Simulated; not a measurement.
# Structure optimisation: rhodium, hcp

Theory: DFT, LDA (PW92), plane waves (420 eV) with PAW, scalar-relativistic. The PAW files were generated under PBE, with cores re-solved for the functional.

k-point mesh 13×13×7, Fermi-Dirac smearing 0.1 eV, no spin polarisation. Cell and atoms relax.

Starting structure:

```cif
data_structure
_symmetry_space_group_name_H-M 'P 1'
_symmetry_Int_Tables_number 1
_cell_length_a 2.6892
_cell_length_b 2.6892
_cell_length_c 4.3915
_cell_angle_alpha 90.000
_cell_angle_beta 90.000
_cell_angle_gamma 120.000
_cell_volume 27.50
loop_
_atom_site_label
_atom_site_type_symbol
_atom_site_fract_x
_atom_site_fract_y
_atom_site_fract_z
_atom_site_occupancy
Rh1 Rh 0.33333 0.66667 0.25000 1
Rh2 Rh 0.66667 0.33333 0.75000 1
```

**Question.** The pressure at the start is -9.8 GPa. By how much does the volume change?

**Answer.** From 13.75 to 13.29 Å³ per atom, -3.3 %. The final cell has a = 2.670 Å, c = 4.307 Å (c/a = 1.613).

**Question.** How much energy does the relaxation gain?

**Answer.** 15.7 meV per atom.

Path of the relaxation (the plane waves are chosen anew near the end, which can shift the energy a little):

```
step  E − E(final) (meV/atom)  V (Å³/atom)  P (GPa)  max force (eV/Å)
   0                    15.74       13.752    -9.76             0.000
   1                    13.98       12.863    11.16             0.000
   2                    -0.10       13.320    -0.65             0.000
   3                    -0.24       13.293    -0.02             0.000
   4                    -0.25       13.293     0.00             0.000
   5                     0.00       13.293    -0.01             0.000
```

The run behind this (2 atoms in its input) took 4.6 s of wall time on 2 threads (processor not recorded). The program was a development build.
